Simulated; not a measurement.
This input for ZrAs in the zincblende structure was spoiled on purpose:

```yaml
crystal:
  lattice:
    - [0.0, 3.0290372385, 3.0290372385]
    - [3.0290372385, 0.0, 3.0290372385]
    - [3.0290372385, 3.0290372385, 0.0]
  atoms:
    - { symbol: Zr, position: [0.0, 0.0, 0.0] }
    - { symbol: As, position: [0.25, 0.25, 0.25] }
basis:
  ecutwfc: 420
  ecutrho_ratio: 4
kpoints:
  mp_grid: { grid: [10, 10, 10] }
hamiltonian:
  xc: pbe
  hubbard: { sites: [{ species: As, l: f, u_eff: 30.0 }] }
scf:
  occupations: { method: gaussian, width: 0.05 }
  max_iter: 100
output:
  forces: true
  stress: true
```

Launched as:
```sh
dft run input.yaml --threads 2 --pin off --max-ram 2662MiB --backend cpu --events-out ev --progress --plain --runs-dir out
```

Problem. What is wrong with it?

Solution. A U on a shell that isn't there. Against the sound input: hamiltonian.hubbard: {"sites": [{"species": "As", "l": "f", "u_eff": 30.0}]} (the cap on iterations is only a precaution).

What the program printed:

```
Error: inconsistent input (hamiltonian.hubbard.sites[].l, hamiltonian.hubbard.sites[].shell): the file of As doesn't list 4f, and it can't be added: PBE doesn't bind the shell 4f of the free atom, whose level lies at +1.10 eV. Type an atom or ion with it (hamiltonian.pseudopotentials.projection_atoms), take another file or name another shell
```

The input was refused before any iteration. Run time: 0.08 s on 2 threads of Arm Neoverse V2, on a shared host, peak memory 0.087 GiB. The run before the change (PBE, 420 eV, 10×10×10 mesh) gave:

| run | P (GPa) | gap on the mesh (eV) | cell moment (μB) | largest force component (eV/Å) |
| --- | --- | --- | --- | --- |
| sound | 0.0 | metal | – | 0.000 |

The start was a prototype's sites filled with these elements. The Crystallography Open Database lists the compound in space group P63/mmc, so this is a trial structure.

Of that run: The cell is a metal with an odd number of electrons, and spin polarisation wasn't tried.
